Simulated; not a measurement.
# TaNO: 181Ta nuclear quadrupole resonance

Cell: a COD entry, its atoms then relaxed with PBE in this cell.

Space group P2_1/c (No. 14); a = 4.9900, b = 5.0500, c = 5.2000 Å, β = 99.80°.

```csv
site,Wyckoff,site symmetry,x,y,z
Ta,4e,1,0.2938,0.0456,0.2159
N,4e,1,0.4428,0.7559,0.4798
O,4e,1,0.0621,0.3258,0.3467
```

One atom of each set is listed.

Computed with an electronic-structure code: DFT, PBE, plane waves and PAW (field gradients read without the response of the frozen cores, which leaves them typically 4 to 6 % off), with spin–orbit coupling, 420 eV cutoff, Γ-centred 5×5×5 k-points, Fermi–Dirac smearing 0.02 eV.

181Ta: I = 7/2, Q = 3170 mb (year-2017 value). Static lattice, zero field.

(1) At which frequencies do the 181Ta NQR lines lie?

## Answers

(1) For I = 7/2 and η = 0 the lines are |C_Q|/14 times 1, 2 and 3; η shifts the lowest up most. At large η the states mix, and weaker lines appear at sums of the main ones; lines under 5 % of the strongest are left out.

```tsv
site	atoms	V_zz (10²¹ V/m²)	C_Q (MHz)	η	line frequencies (MHz)
Ta	4	-12.19	-935	0.77	121.5, 147.5, 187.6, 269.0
```

The run took 2.6 min of wall time (2.6 min of CPU time) and 1.2 GiB at its peak, on 1 thread of Intel Xeon Platinum 8175M CPU @ 2.50GHz (Skylake/Cascade Lake) (x86_64; 8 cores open to the job, memory cap 3.0 GiB, no GPU), a shared host with a load of 0.3 a core.
